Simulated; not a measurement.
These are results of an electronic-structure code, DFT PBE, scalar-relativistic, plane waves, PAW, and for the lanthanide a 4f-in-core norm-conserving potential, not measurements. Settings: cutoff 690 eV, Γ-centred meshes spaced at most about 0.3 Å⁻¹, and about 0.25 Å⁻¹ or finer for metals (2π included), Gaussian smearing. No spin polarisation.

Temperature and zero-point effects are left out.

Two relaxed structures of TmGa3Hg3As2N4:

A.

```
CELL_PARAMETERS angstrom
3.46213 0.00000 0.00000
-1.73106 2.99829 0.00000
0.00000 0.00000 22.43715
ATOMIC_POSITIONS crystal
Tm 0.00000 0.00000 0.00168
Ga 0.33333 0.66667 0.13561
Ga 0.66667 0.33333 0.25101
Ga 0.33333 0.66667 0.36595
Hg 0.66667 0.33333 0.54328
Hg 0.66667 0.33333 0.85752
Hg 0.00000 0.00000 0.75784
As 0.00000 0.00000 0.63096
As 0.66667 0.33333 0.42530
N 0.66667 0.33333 0.94877
N 0.33333 0.66667 0.05162
N 0.66667 0.33333 0.16588
N 0.33333 0.66667 0.28057
```

B.

```
CELL_PARAMETERS angstrom
3.26541 0.00000 0.00000
0.00000 3.29784 0.00000
0.00000 0.00000 22.75432
ATOMIC_POSITIONS crystal
Tm 0.00000 0.50000 0.36474
Ga 0.50000 0.00000 0.47703
Ga 0.50000 0.00000 0.25325
Ga 0.00000 0.50000 0.15413
Hg 0.00000 0.50000 0.59210
Hg 0.50000 0.00000 0.92466
Hg 0.00000 0.50000 0.80617
As 0.00000 0.00000 0.06956
As 0.50000 0.50000 0.68979
N 0.00000 0.00000 0.52340
N 0.50000 0.50000 0.42603
N 0.50000 0.50000 0.20275
N 0.00000 0.00000 0.30140
```

Question: Which form is favoured at zero pressure, and by what margin per atom?

Answer: B is lower, by 74 meV/atom. A has space group P3m1 (No. 156), 17.9 Å³/atom and no gap on its mesh; B has space group Pmm2 (No. 25), 18.8 Å³/atom and no gap. Counting As or N atoms around Ga, Hg and Tm (for each partner element, those within 1.25 times its shortest distance or 1.15 times the sum of covalent radii, where it is the nearest in units of that sum or under 1.3; the shortest distance is added where it is long for a bond; a slash parts the counts of unlike sites), A has Tm 6, Ga 4, Hg 1/4 and B has Tm 4, Ga 4, Hg 2 from 3.1 Å/2 from 3.7 Å/4. Both come from invented guesses. The lowest form computed isn't among them: it has space group P1 (No. 1), 20.5 Å³/atom and lies 8 meV/atom below the best shown.

Weakly bound directions are ill-defined at this level, which has no dispersion term (Pmm2), and this can change margins and order among such cells. Spin–orbit coupling, which can matter for Hg, is left out. Cells relaxed within their symmetry can be saddle points. Some types were kept out of the candidates beforehand, so the set may lack a known form.

The lanthanide is trivalent by construction, without f bands, f moments or other valences.
